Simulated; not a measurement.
# LuPO4 — electric field gradients

The cell is a structure deposited in the COD (listed for 673 K), its atoms then relaxed with PBE in this cell.

Space group I4_1/amd:1 (No. 141); a = 6.8050, c = 5.9725 Å.

| site | Wyckoff | site symmetry | x | y | z |
| --- | --- | --- | --- | --- | --- |
| Lu | 4a | -4m2 | 0.0000 | 0.5000 | 0.2500 |
| P | 4b | -4m2 | 0.0000 | 0.0000 | 0.5000 |
| O | 16h | .m. | 0.0000 | 0.1773 | 0.3371 |

One atom of each set is listed; the run and its k-mesh use a cell of 12 atoms with edges of 5.66, 5.66, 5.66 Å.

The numbers come from a DFT calculation (r2SCAN, plane waves and PAW, scalar-relativistic, 500 eV cutoff, Γ-centred 5×5×5 k-points, Fermi–Dirac smearing 0.02 eV).

Conventions: |V_zz| ≥ |V_yy| ≥ |V_xx|, η = (V_xx − V_yy)/V_zz, C_Q = eQV_zz/h. ν_Q = 3|C_Q|/[2I(2I − 1)].

¹⁷⁵Lu: I = 7/2, Q = 3490 mb; O-17: I = 5/2, Q = -25.58 mb. Quadrupole moments are those of Pyykkö's year-2017 table.

Task: What field gradients does the calculation give at each kind of site?

Result: 

```csv
site,atoms,first shell,C_Q (MHz),η,ν_Q (MHz)
Lu,2,8 O at 2.26–2.35 Å,-225,0.00,16.1
O,8,"1 P at 1.55 Å, 2 Lu at 2.26–2.35 Å",-5.83,0.18,0.875
```

An axis of threefold or higher order runs through Lu, so V_zz lies along it and η is zero. At O V_zz points along its shortest bond, to P (within 4°).

P has no stable isotope with a ground-state quadrupole moment in the table, so these sites are left out.

The largest force is 0.5 eV/Å, so the atoms aren't at the calculated equilibrium and relaxing them would move these values. Without spin–orbit coupling the gradients at and beside Lu can be off by some per cent, at some sites by more.

Timing: the run behind this (12 atoms in its input) took 37 s (wall time) on one thread of Arm Neoverse V1. The command was `dft run input.yaml --threads 1 --pin off --max-ram 2560MiB --backend cpu --events-out ev --progress --plain --runs-dir out`. The host was shared, and the program was a development build.
